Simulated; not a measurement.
# Equation of state of ruthenium, hcp

Computed with DFT, PBE, plane waves (420 eV) with PAW, scalar-relativistic.

The cell is scaled uniformly from the relaxed one, with fractional coordinates and shape fixed. Energies are extrapolated to zero smearing, pressures are those at the given smearing. Magnetic state: non-magnetic.

| V (Å³/atom) | E − E₀ (meV/atom) | P (GPa) |
| --- | --- | --- |
| 12.116 | 246.6 | 54.24 |
| 12.667 | 100.4 | 31.82 |
| 13.218 | 22.9 | 14.05 |
| 13.768 | -0.1 | -0.03 |
| 14.319 | 20.1 | -11.16 |
| 14.870 | 74.4 | -19.93 |
| 15.421 | 155.4 | -26.80 |

Question: Fit a third-order Birch-Murnaghan equation.

Answer: V₀ = 13.76 Å³/atom, B₀ = 312 GPa, B₀′ = 4.8.

Cost: 7 timed runs behind this (PBE equation of state; inputs of 2 atoms) took 4.9 to 6.1 s of wall time each (median 5.5 s), on 4 threads (processor not recorded). The program was a development build.
